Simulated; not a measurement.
**Two states of NaTiF₂**

```yaml
crystal:
  lattice:
    - [1.55299, 2.63707, -0.00107]
    - [-1.55842, 2.64020, 0.00695]
    - [-1.57246, 0.88782, 6.19572]
  atoms:
    - { symbol: Ti, position: [0.00180, 0.99760, 0.00303] }
    - { symbol: Na, position: [0.47828, 0.98728, 0.51647] }
    - { symbol: F, position: [0.23116, 0.45742, 0.81215] }
    - { symbol: F, position: [0.72958, 0.57244, 0.18379] }
```

Level: PBE, with U = 3.03 eV and J = 0.93 eV on Ti d (all-electron-ortho-atomic projectors); 420 eV; 7×7×3 (shifted by 0.5, 0.5, 0 steps) mesh; fermi-dirac occupations (width 0.1 eV); the program, fixed geometry.

State A: Ti1 up (collinear spin). State B: no moments (no spin polarisation).

**Question.** Which state is lower, and how do they differ?

**Answer.** State A is lower by 303.4 meV an atom at zero smearing; in free energy at this smearing B lies +296.3 meV an atom from A.

```
state  free energy (meV/atom)  largest moment in a small sphere (μB)  net moment (μB/cell)  gap on mesh (eV)  pressure (GPa)  largest force (eV/Å)
    A                     0.0                                   1.43                  2.40             metal            20.3                  1.57
    B                   296.3                                   0.00                  0.00             metal            13.8                  1.71
```

Origin: a cell with some sites substituted, so it need not be a known compound. Caveats: the k mesh is coarse if the cell is a metal; atoms or cell far from equilibrium; odd electron count without spin polarisation, so a magnetic state may lie lower.

Time and hardware: of two timed runs behind this (inputs of 4 atoms), the shorter needed 27 s of wall time and the longer 37 s, on one thread (processor not recorded). The program was a development build.
